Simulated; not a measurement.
Computed with DFT PBE, scalar-relativistic, plane waves, PAW. All cells share a 420 eV cutoff and Γ-centred k meshes spaced at most about 0.3 Å⁻¹ (about 0.25 or finer for metals, 2π included). No spin polarisation.

These are static total energies at zero pressure.

Compare these two cells of LiTa₃O₄, each relaxed at this level.

A.

```cif
data_structure
_symmetry_space_group_name_H-M 'Cmmm'
_symmetry_Int_Tables_number 65
_cell_length_a 5.5373
_cell_length_b 12.0286
_cell_length_c 2.9882
_cell_angle_alpha 90.000
_cell_angle_beta 90.000
_cell_angle_gamma 90.000
_cell_volume 199.03
loop_
_atom_site_label
_atom_site_type_symbol
_atom_site_symmetry_multiplicity
_atom_site_Wyckoff_symbol
_atom_site_fract_x
_atom_site_fract_y
_atom_site_fract_z
_atom_site_occupancy
Li1 Li 2 d 0.00000 0.00000 0.50000 1
Ta1 Ta 4 i 0.50000 0.25388 0.00000 1
Ta2 Ta 2 b 0.50000 0.00000 0.00000 1
O1 O 8 p 0.73981 0.38477 0.00000 1
```

B.

```cif
data_structure
_symmetry_space_group_name_H-M 'P3m1'
_symmetry_Int_Tables_number 156
_cell_length_a 2.9802
_cell_length_b 2.9802
_cell_length_c 12.7202
_cell_angle_alpha 90.000
_cell_angle_beta 90.000
_cell_angle_gamma 120.000
_cell_volume 97.84
loop_
_atom_site_label
_atom_site_type_symbol
_atom_site_symmetry_multiplicity
_atom_site_Wyckoff_symbol
_atom_site_fract_x
_atom_site_fract_y
_atom_site_fract_z
_atom_site_occupancy
Li1 Li 1 a 0.00000 0.00000 0.75296 1
Ta1 Ta 1 a 0.00000 0.00000 0.27299 1
Ta2 Ta 1 b 0.33333 0.66667 0.00593 1
Ta3 Ta 1 b 0.33333 0.66667 0.54179 1
O1 O 1 a 0.00000 0.00000 0.90458 1
O2 O 1 a 0.00000 0.00000 0.43063 1
O3 O 1 b 0.33333 0.66667 0.68547 1
O4 O 1 b 0.33333 0.66667 0.16565 1
```

Question: Which form is favoured at zero pressure, and by what margin per atom?

Answer: B is lower, by 58 meV/atom. A has space group Cmmm (No. 65), 12.4 Å³/atom and no gap on its mesh; B has space group P3m1 (No. 156), 12.2 Å³/atom and no gap. Counting O atoms around Li and Ta (those within 1.25 times the shortest such distance or 1.15 times the sum of covalent radii; a plus sign parts nearer from farther groups; the shortest distance is added where it is long for a bond; a slash parts the counts of unlike sites), A has Li 8 from 2.4 Å, Ta 4 and B has Li 4, Ta 1+3/4. In A, Li has 8 O at 2.43 Å, 2 Li at 2.99 Å and 8 Ta at 3.15–3.32 Å; around Ta on a site of symmetry m2m lie 2 O at 2.06 Å, 2 O at 2.20 Å, 2 Ta at 2.77 Å and 3 Ta at 2.99–3.05 Å; O has 2 Ta at 2.00–2.06 Å, 1 Ta at 2.20 Å and 2 Li at 2.43 Å; 1 more site not described. In B, Li is surrounded by 4 O at 1.92–1.93 Å, 6 Li at 2.98 Å and 3 Ta at 3.19 Å; around Ta on its first site lie 1 O at 2.01 Å, 3 O at 2.20 Å and 6 Ta at 2.98 Å; around O on its first site lie 1 Li at 1.93 Å and 3 Ta at 2.15 Å; 5 more sites not described. Both come from invented guesses. The lowest form computed isn't among them: it has space group P1 (No. 1), 11.4 Å³/atom and lies 8 meV/atom below the best shown.

Spin–orbit coupling, which can matter for Ta, is left out. Cells relaxed within their symmetry can be saddle points. Some candidate types were left out of the draw beforehand, so a known form may be missing.

Form B is favoured over A, but it is not the ground state of the set, since a denser P1 cell lies 8 meV/atom lower. The clearest difference between A and B is at lithium. In B it has four oxygen neighbours at 1.92–1.93 Å, a good fit for a small, hard cation, whereas in A it sits in a cage of eight at 2.43 Å, where each contact is weak. This probably accounts for part of the 58 meV/atom, though total energies alone cannot separate it from changes in Ta–O and Ta–Ta bonding.

With so little oxygen, tantalum stays well below its group valence and keeps d electrons for metal–metal bonding, in line with the missing gap in both forms. A has a Ta–Ta contact of 2.77 Å and is still the higher form, so one short metal–metal contact does not ensure the lower energy. The comparison leaves open whether any form would survive disproportionation into tantalum metal and fully oxidised tantalates, a natural route for so reduced an oxide.
